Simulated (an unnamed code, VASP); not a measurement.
## MoS2: VASP beside the unnamed code

```
S Mo
1.0
     3.17245    0.00000    0.00000
    -1.58623    2.74742    0.00000
     0.00000    0.00000   30.36194
S Mo
2 1
Direct
  0.66667 0.33333 0.64276
  0.66667 0.33333 0.74919
  0.33333 0.66667 0.69865
```

Alike in both runs: task single point; functional r2SCAN; dispersion rVV10; k mesh 15 × 15 × 1; occupations gaussian, width 0.04 eV; no spin polarisation.

|  | VASP | unnamed code |
| --- | --- | --- |
| version | VASP 6.6.1 | unnamed code |
| potentials or method | VASP PAW PBE potentials, release 64 (S, Mo_sv) | scalar-relativistic, plane waves, PAW |
| plane-wave cutoff (eV) | 520 | 500 |
| valence electrons in the cell | 26 | 26 |

The unnamed code gave:

| Item | Value |
| --- | --- |
| gap on the k mesh at the Fermi level (eV) | 1.86 |
| least direct gap on the mesh (eV) | 1.90 |
| rms of the force components (eV/Å) | 1.016 |

Which values does VASP return?

gap on the k mesh at the Fermi level (eV): 1.86; least direct gap on the mesh (eV): 1.91; rms of the force components (eV/Å): 1.013.

The functional is the same, so the differences come from potentials, cutoffs and numerics. The unnamed code warned: «xc_potential_rough_in_thin_density».

Caveats: the PAW data sets were made with another functional, which shifts forces and pressure a little (VASP). r2SCAN opens gaps a little over a GGA but as a rule still falls short of measured ones.

Run times:

|  | VASP | unnamed code |
| --- | --- | --- |
| wall time | not given | 54 s |
| run on | 1 core | 2 threads |
| processor | Intel Xeon Platinum 8488C (Sapphire Rapids) | Intel Xeon Platinum 8259CL (Skylake/Cascade Lake) |
| launch command | `mpirun -np 1 vasp_std > vasp.out` | `dft run input.yaml --threads 2 --pin off --max-ram 5120MiB --backend cpu --events-out ev --progress --plain --runs-dir out` |

Each time is that of a single run on a host shared with other jobs, which can slow it. A run may also have computed things that aren't shown. The unnamed code was a development build. These times show the scale of the cost.
